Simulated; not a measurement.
⁷⁵As NMR of the central transition in LuAsO4

Cell: a COD entry, its atoms then relaxed with PBE in this cell.

Space group I4_1/amd:1 (No. 141); a = 6.9490, c = 6.2270 Å.

| site | Wyckoff | site symmetry | x | y | z |
| --- | --- | --- | --- | --- | --- |
| Lu | 4a | -4m2 | 0.0000 | 0.5000 | 0.2500 |
| As | 4b | -4m2 | 0.0000 | 0.0000 | 0.5000 |
| O | 16h | .m. | 0.0000 | 0.1842 | 0.3210 |

One atom of each set is listed; the run and its k-mesh use a cell of 12 atoms with edges of 5.82, 5.82, 5.82 Å.

Level of theory: DFT, r2SCAN, plane waves and PAW, scalar-relativistic, 500 eV cutoff, Γ-centred 5×5×5 k-points, Fermi–Dirac smearing 0.02 eV.

⁷⁵As has I = 3/2 and Q = 311.0 mb (Pyykkö 2018); at 23.5 T its Larmor frequency is ν₀ = 171.9 MHz. Only the quadrupole interaction is simulated: positions count from each site's isotropic chemical shift, and shift anisotropy, dipolar and J coupling are left out.

Simulated pattern of one As site (static powder, Gaussian broadening 20 kHz):

```json
{"offset (kHz)": "-350.3", "height": "1"}
{"offset (kHz)": "-326.0", "height": "83"}
{"offset (kHz)": "-301.7", "height": "100"}
{"offset (kHz)": "-277.3", "height": "63"}
{"offset (kHz)": "-253.0", "height": "51"}
{"offset (kHz)": "-228.7", "height": "44"}
{"offset (kHz)": "-204.3", "height": "40"}
{"offset (kHz)": "-180.0", "height": "38"}
{"offset (kHz)": "-155.7", "height": "36"}
{"offset (kHz)": "-131.3", "height": "35"}
{"offset (kHz)": "-107.0", "height": "33"}
{"offset (kHz)": "-82.7", "height": "33"}
{"offset (kHz)": "-58.3", "height": "32"}
{"offset (kHz)": "-34.0", "height": "32"}
{"offset (kHz)": "-9.7", "height": "31"}
{"offset (kHz)": "14.7", "height": "26"}
{"offset (kHz)": "39.0", "height": "27"}
{"offset (kHz)": "63.4", "height": "29"}
{"offset (kHz)": "87.7", "height": "31"}
{"offset (kHz)": "112.0", "height": "36"}
{"offset (kHz)": "136.4", "height": "44"}
{"offset (kHz)": "160.7", "height": "71"}
{"offset (kHz)": "185.0", "height": "59"}
{"offset (kHz)": "209.4", "height": "1"}
```

Q: Which |C_Q| and η does the pattern imply?

A: The pattern spans 503 kHz before broadening and its centre of gravity is at -96.7 kHz, which fixes P_Q; the places of the horns and steps fix η. That gives P_Q = 25.8 MHz, |C_Q| = 25.8 MHz and η = 0.00. The sign of C_Q can't be read from the pattern.

An axis of threefold or higher order runs through As, so V_zz lies along it and η is zero.

The largest force is 0.6 eV/Å, so the atoms aren't at the calculated equilibrium and relaxing them would move these values.

Cost: the run behind this (12 atoms in its input) took 69 s of wall time on one thread of Intel Xeon at 2.5 GHz (Skylake/Cascade Lake), with a peak memory of 0.96 GiB. Command: `dft run input.yaml --threads 1 --pin off --max-ram 3072MiB --backend cpu --events-out ev --progress --plain --runs-dir out`. The host was shared, so the time is rough. The program was a development build.
